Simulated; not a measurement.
# H started in the widest void in cubic perovskite BaZrO3, 41 atoms, charge −1

All numbers come from an electronic-structure code (PAW, plane waves, no spin–orbit coupling) at the single k point (¼, ¼, ¼) without its symmetry partners. The atoms were relaxed with PBEsol in a fixed cell; other functionals are single points on those atoms unless said otherwise. The valence top and gap of the host come from its small cell on a dense mesh, with the band extrema sought between the mesh points, lined up by the mean potential, PBEsol gap 3.17 eV, HSE06 gap 4.74 eV. The charge correction uses an assumed dielectric constant of 40.

Relaxed structure:

```cif
data_structure
_symmetry_space_group_name_H-M 'P 1'
_symmetry_Int_Tables_number 1
_cell_length_a 8.3620
_cell_length_b 8.3620
_cell_length_c 8.3620
_cell_angle_alpha 90.000
_cell_angle_beta 90.000
_cell_angle_gamma 90.000
_cell_volume 584.69
loop_
_atom_site_label
_atom_site_type_symbol
_atom_site_fract_x
_atom_site_fract_y
_atom_site_fract_z
_atom_site_occupancy
Ba1 Ba 0.01067 0.00532 0.00699 1
Ba2 Ba 0.00712 0.00254 0.50173 1
Ba3 Ba 0.00333 0.49850 0.99970 1
Ba4 Ba 0.98693 0.50877 0.50986 1
Ba5 Ba 0.48950 0.00658 0.00695 1
Ba6 Ba 0.50300 0.99809 0.49889 1
Ba7 Ba 0.49633 0.50019 0.00110 1
Ba8 Ba 0.51087 0.50875 0.50706 1
Zr1 Zr 0.25050 0.26522 0.26630 1
Zr2 Zr 0.25092 0.24686 0.75148 1
Zr3 Zr 0.25057 0.75099 0.24748 1
Zr4 Zr 0.25037 0.75082 0.75137 1
Zr5 Zr 0.75077 0.25420 0.25457 1
Zr6 Zr 0.75060 0.25064 0.75463 1
Zr7 Zr 0.75055 0.75402 0.25068 1
Zr8 Zr 0.75024 0.75482 0.75546 1
O1 O 0.23576 0.24138 0.00159 1
O2 O 0.26578 0.18352 0.51124 1
O3 O 0.27302 0.76359 0.99614 1
O4 O 0.23241 0.75168 0.49850 1
O5 O 0.76693 0.25371 0.00518 1
O6 O 0.73575 0.25460 0.50479 1
O7 O 0.72918 0.75291 0.00242 1
O8 O 0.76565 0.75283 0.50245 1
O9 O 0.00120 0.25499 0.27451 1
O10 O 0.00008 0.26420 0.73720 1
O11 O 0.99945 0.75655 0.23316 1
O12 O 0.99907 0.73566 0.76802 1
O13 O 0.49975 0.26337 0.24635 1
O14 O 0.50137 0.23839 0.76970 1
O15 O 0.50076 0.74768 0.27042 1
O16 O 0.50064 0.76126 0.73113 1
O17 O 0.25297 0.00091 0.24108 1
O18 O 0.23157 0.99551 0.76502 1
O19 O 0.24769 0.51007 0.18507 1
O20 O 0.26260 0.49790 0.75236 1
O21 O 0.74506 0.00461 0.25369 1
O22 O 0.76424 0.00210 0.75280 1
O23 O 0.75461 0.50422 0.25529 1
O24 O 0.73832 0.50199 0.75206 1
H1 H 0.24515 0.42982 0.43241 1
```

Chemical potentials μ are those of reference phases of the elements at zero temperature by the same functional (the usual solids, diamond for C, grey Sn, and the molecules H2, N2, O2, F2, Cl2, Br2 and S8).

```
functional  E(defect) − E(host) − Σ nμ + q·E_VBM (eV)  monopole (eV)  alignment (eV)  formation energy at E_F = VBM (eV)  moment (μB)                         wall time, shared host
    PBEsol                                       4.40           0.06            0.02                                4.48  0 (no spin)  46 s on 7 threads of Neoverse-V2 (relaxation)
```

Question: Estimate the formation energy and moment that HSE06 gives on these atoms.

Answer: 5.88 eV at E_F = VBM (5.80 eV before the monopole term 0.06 eV and the alignment 0.02 eV), moment 0 (no spin).

Question: How does the monopole term follow by hand for this cubic cell?

Answer: q²·α·e²/(4πε₀)/(2εL) with the Madelung constant α = 2.837 and e²/4πε₀ = 14.40 eV·Å: 1 × 2.837 × 14.40 / (2 × 40 × 8.362) = 0.06 eV.

HSE06 one-electron levels near the gap (the ten most localised at most), from the host's valence top, not corrected for the charge's images:

```tsv
level (eV)	spin	filling	atoms sharing it	element of the atom with most weight
-0.27	both	2.00	16.7	spread
-0.25	both	2.00	16.8	spread
-0.24	both	2.00	16.6	spread
0.13	both	2.00	7.9	O
1.46	both	2.00	4.2	H
```

All elements are taken at their own reference at once; growth conditions shift these energies, within the limits that competing phases set.

The ideal cubic host may itself distort, and that gain is in these energies.

One k point and a cell of this size can leave errors of several tenths of an eV in such numbers.
